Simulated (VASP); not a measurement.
Here is a VASP 6.6.1 calculation.

File POSCAR:

```
SnS
1.0
    3.6631762100      0.0000000000      0.0000000000
    0.0000000000      3.6631762100      0.0000000000
    0.0000000000      0.0000000000      3.6631762100
Sn S
1 1
Direct
    0.0000000000      0.0000000000      0.0000000000
    0.5000000000      0.5000000000      0.5000000000
```

Contents of INCAR.step1:

```
PREC = Accurate
ENCUT = 600
EDIFF = 1E-5
ISMEAR = -1
SIGMA = 0.05
LREAL = False
LASPH = True
NELM = 80
ALGO = Normal
LWAVE = True
LCHARG = False
GGA = PE
```

INCAR.step2

```
PREC = Accurate
ENCUT = 600
EDIFF = 1E-7
ISMEAR = -1
SIGMA = 0.05
LREAL = False
LASPH = True
NELM = 80
ALGO = Normal
ISIF = 3
LWAVE = False
LCHARG = False
GGA = PE
LHFCALC = True
AEXX = 1.0
ALDAC = 0.0
AGGAC = 0.0
PRECFOCK = Fast
IBRION = 2
NSW = 40
EDIFFG = -0.005
ISTART = 1
```

File KPOINTS:

```
regular mesh
0
Gamma
  4 4 4
```

Potentials or basis: VASP PAW PBE potentials, release 64 (Sn_d, S).

Run with:

```bash
$ cat potpaw_PBE.64/Sn_d/POTCAR potpaw_PBE.64/S/POTCAR > POTCAR
$ cp INCAR.step1 INCAR
$ mpirun -np 1 vasp_std > vasp.out
$ cp INCAR.step2 INCAR
$ mpirun -np 1 vasp_std > vasp.out
```

Q: Estimate the relaxed cell.

A: a = 3.639 Å, b = 3.639 Å, c = 3.639 Å, α = 90.00°, β = 90.00°, γ = 90.00°.

Q: Predict the band gap on the k mesh.

A: None (metal or under the smearing width).

Final structure:
```cif
data_structure
_symmetry_space_group_name_H-M 'P 1'
_symmetry_Int_Tables_number 1
_cell_length_a 3.6388
_cell_length_b 3.6388
_cell_length_c 3.6388
_cell_angle_alpha 90.000
_cell_angle_beta 90.000
_cell_angle_gamma 90.000
_cell_volume 48.18
loop_
_atom_site_label
_atom_site_type_symbol
_atom_site_fract_x
_atom_site_fract_y
_atom_site_fract_z
_atom_site_occupancy
Sn1 Sn 0.00000 0.00000 0.00000 1
S1 S 0.50000 0.50000 0.50000 1
```

Caveat: the k mesh is coarse (spacing up to 0.43 Å⁻¹), so the values aren't converged, least of all with exact exchange.

Timing: the HF cell relaxation behind this (2 atoms in its input) took 4.9 min (wall time) on one MPI rank of Intel Xeon 6975P-C (Granite Rapids). The host was shared, so the time is rough.
